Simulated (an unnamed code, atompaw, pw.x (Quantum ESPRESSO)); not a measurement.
## pw.x on bcc B: one setting changed

Potential: PAW, atompaw 4.2.0.5, PBE; core [He], reference 2s2 2p1; waves: 2s (bound): rc 2.35 bohr; 2s channel at 1.75 Ry: rc 1.55 bohr; 2p (bound): rc 2.35 bohr; 2p channel at 0.9 Ry: rc 2.35 bohr; 3d channel at 0.5 Ry: rc 1.85 bohr; local part: bessel scheme, radius 2.05 bohr; core correction: smooth core density matched at 1.90 bohr; augmentation: gaussian compensation charge, radius 2.05 bohr; PAW radius 2.35 bohr; waves and projectors: custom polynom vanderbiltortho.

The reference run (k-mesh 18³, cutoffs 40/400 Ry, Fermi–Dirac 0.01 Ry, mixing_beta 0.4, conv_thr 1e-9, no spin) gives 2.07 GPa at 6.178 Å³/atom, where all-electron LAPW gives -1.02 GPa. This run, with its own iteration cap, changes k-mesh points per axis to 1, a wrong or extreme entry chosen on purpose.

```
&control
  calculation='scf', prefix='x', pseudo_dir='./', outdir='./tmp', tstress=.true., disk_io='none'
/
&system
  ibrav=0, nat=1, ntyp=1, ecutwfc=40, ecutrho=400, nbnd=8,
  occupations='smearing', smearing='fd', degauss=0.01
/
&electrons
  conv_thr=1e-09, mixing_beta=0.4, electron_maxstep=70
/
ATOMIC_SPECIES
B 1.0 B.UPF
CELL_PARAMETERS angstrom
  -1.15592406 1.15592406 1.15592406
  1.15592406 -1.15592406 1.15592406
  1.15592406 1.15592406 -1.15592406
ATOMIC_POSITIONS crystal
B 0.0000 0.0000 0.0000
K_POINTS automatic
1 1 1 0 0 0
```

```bash
pw.x < B.scf.in > B.scf.out
```

Problem. How does the run end?

Solution. It converges in 6 iterations; the free energy moves by +1.26 eV/atom and the pressure by +189.62 GPa. The result is not a property of the crystal.

```
Message from routine setup:
     using ibrav=0 with symmetry is DISCOURAGED, use correct ibrav instead
     lattice parameter (alat)  =       3.7835  a.u.
     unit-cell volume          =      41.6912 (a.u.)^3
     number of electrons       =         3.00
     number of Kohn-Sham states=            8
     kinetic-energy cutoff     =      40.0000  Ry
     charge density cutoff     =     400.0000  Ry
     scf convergence threshold =      1.0E-09
     Exchange-correlation= SLA PW PBX PBC
     number of k points=     1  Fermi-Dirac smearing, width (Ry)=  0.0100
     iteration #  1     ecut=    40.00 Ry     beta= 0.40
     total energy              =     -11.24416021 Ry
     estimated scf accuracy    <       0.05646355 Ry
     iteration #  2     ecut=    40.00 Ry     beta= 0.40
     total energy              =     -11.23803942 Ry
     estimated scf accuracy    <       0.01857610 Ry
     iteration #  3     ecut=    40.00 Ry     beta= 0.40
     total energy              =     -11.23848379 Ry
     estimated scf accuracy    <       0.00000696 Ry
     iteration #  4     ecut=    40.00 Ry     beta= 0.40
     total energy              =     -11.23848643 Ry
     estimated scf accuracy    <       0.00000134 Ry
     iteration #  5     ecut=    40.00 Ry     beta= 0.40
     total energy              =     -11.23848648 Ry
     estimated scf accuracy    <          6.1E-09 Ry
     iteration #  6     ecut=    40.00 Ry     beta= 0.40
     the Fermi energy is    29.8633 ev
!    total energy              =     -11.23848648 Ry
     estimated scf accuracy    <          2.6E-11 Ry
     smearing contrib. (-TS)   =      -0.02703367 Ry
     convergence has been achieved in   6 iterations
          total   stress  (Ry/bohr**3)                   (kbar)     P=     1916.93
     Message from routine punch:
     Nothing written, as per user request (disk_io='none')
```

The run took about 1.7 s on one core of a shared server CPU.

The version of Quantum ESPRESSO was 7.5.
